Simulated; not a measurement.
**GeCl₂ (P-1) at 2 levels of theory**

One geometry, relaxed with PBE+D3(BJ); plane waves with PAW potentials, scalar-relativistic. No spin polarisation. Gaps are the least over mesh and band path; pressure is positive in compression.

```cif
data_structure
_symmetry_space_group_name_H-M 'P 1'
_symmetry_Int_Tables_number 1
_cell_length_a 6.3606
_cell_length_b 7.0432
_cell_length_c 8.1303
_cell_angle_alpha 88.700
_cell_angle_beta 71.072
_cell_angle_gamma 78.973
_cell_volume 337.87
loop_
_atom_site_label
_atom_site_type_symbol
_atom_site_fract_x
_atom_site_fract_y
_atom_site_fract_z
_atom_site_occupancy
Ge1 Ge 0.98284 0.28388 0.36357 1
Ge2 Ge 0.98602 0.23951 0.86926 1
Ge3 Ge 0.01398 0.76049 0.13074 1
Ge4 Ge 0.01716 0.71612 0.63643 1
Cl1 Cl 0.74914 0.18288 0.17819 1
Cl2 Cl 0.74138 0.13745 0.74283 1
Cl3 Cl 0.74540 0.59971 0.45009 1
Cl4 Cl 0.76893 0.58778 0.89825 1
Cl5 Cl 0.25460 0.40029 0.54991 1
Cl6 Cl 0.23107 0.41222 0.10175 1
Cl7 Cl 0.25862 0.86255 0.25717 1
Cl8 Cl 0.25086 0.81712 0.82181 1
```

```
     level  cutoff (eV)  k mesh  gap (eV)  pressure (GPa)
PBE+D3(BJ)          420   4×4×4      2.84             0.0
```

Problem. What comes out on the same cell with r2SCAN?

Solution.
```tsv
level	cutoff (eV)	k mesh	gap (eV)	pressure (GPa)
r2SCAN	500	4×4×4	3.17	-0.5
```

The cell holds layers, chains or molecules whose binding is poorly described in rows without D3.

The structure comes from a generated guess; another structure or a mixture of phases may lie lower.

Wall-clock times with 12 atoms in the input, where recorded: PBE+D3(BJ) single point, 1.7 min; PBE+D3(BJ) cell relaxation, 1.9 min; r2SCAN single point, 2.9 min. They ran on 4 threads of Arm Neoverse V1. Launch command: `dft run input.yaml --threads 4 --pin off --max-ram 8192MiB --backend cpu --events-out ev --progress --plain --runs-dir out`. The times give a sense of scale, and aren't a controlled comparison. The hosts were shared with other jobs. The program was a development build.
